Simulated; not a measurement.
**zincblende-structured LuSe**

The computed numbers are results of r²SCAN, scalar-relativistic (no spin polarisation) in a plane-wave PAW code at 500 eV, Γ-centred 10×10×10 mesh, 0.05 eV Gaussian smearing. The datasets are the program's generated set soft_2.

```
CELL_PARAMETERS angstrom
0.00000 3.10521 3.10521
3.10521 0.00000 3.10521
3.10521 3.10521 0.00000
ATOMIC_POSITIONS crystal
Lu 0.00000 0.00000 0.00000
Se 0.25000 0.25000 0.25000
```

The start was a prototype's sites filled with these elements. The Crystallography Open Database lists the compound in space group Fm-3m (rock salt), so this is a trial structure.

**Question.** Which orbitals carry the states at the Fermi level, and how many states are there?

**Answer.** Within 0.1 eV of it: Lu 5d 82 %, Lu 6s 10 % (shares among the projected shells). The density of states at the Fermi level is about 0.99 states/eV per cell, averaged over 0.3 eV.

Density of states (tetrahedra, averaged over 0.5 eV; states/eV per cell of 2 atoms; energy in eV from the Fermi level; projections on Löwdin-orthogonalised atomic orbitals, summed over sites):

```tsv
E	total	Lu 5d	Se 4p	Lu 6s	Lu 4f	Se 4s
-5.60	2.83	0.38	1.67	0.31	0.43	0.01
-5.10	2.40	0.43	1.77	0.06	0.10	0.00
-4.60	5.69	1.02	4.40	0.01	0.17	0.00
-4.10	0.00	0.00	0.00	0.00	0.00	0.00
-3.60	0.00	0.00	0.00	0.00	0.00	0.00
-3.10	0.00	0.00	0.00	0.00	0.00	0.00
-2.60	0.00	0.00	0.00	0.00	0.00	0.00
-2.10	0.00	0.00	0.00	0.00	0.00	0.00
-1.60	0.00	0.00	0.00	0.00	0.00	0.00
-1.10	0.11	0.08	0.00	0.00	0.00	0.00
-0.60	1.13	0.95	0.03	0.03	0.00	0.02
-0.10	1.00	0.77	0.05	0.08	0.00	0.02
0.40	1.01	0.70	0.07	0.14	0.00	0.03
0.90	2.16	1.69	0.12	0.18	0.00	0.03
1.40	2.89	2.15	0.20	0.24	0.00	0.05
1.90	2.78	2.33	0.12	0.09	0.00	0.02
2.40	1.01	0.86	0.02	0.06	0.00	0.01
2.90	1.45	0.72	0.08	0.33	0.00	0.11
3.40	3.65	2.27	0.33	0.37	0.00	0.17
3.90	3.04	1.88	0.38	0.24	0.00	0.13
4.40	1.84	0.89	0.32	0.25	0.00	0.04
4.90	1.14	0.48	0.21	0.20	0.00	0.03
```

With 41 valence electrons in the calculation's cell and no magnetic order, the bands, two electrons each, can't all be full or empty: band theory demands a metal. (Only strong correlation, outside this picture, could make a Mott insulator of it.) A formal count (Lu³⁺, Se²⁻) leaves 1 electron a formula unit beyond the anions' closed shells. It goes into the bands above the anion p states, which fits the metal found.

For elements this heavy, spin–orbit coupling would shift levels and gaps; it isn't included here. Spin polarisation wasn't tried.

Cost: the r2SCAN single point behind this (2 atoms in its input) took 42 s on 2 threads of Arm Neoverse V2, with a peak memory of 0.64 GiB. The command was `dft run input.yaml --threads 2 --pin off --max-ram 2662MiB --backend cpu --events-out ev --progress --plain --runs-dir out`. The host was shared, and the program was a development build.
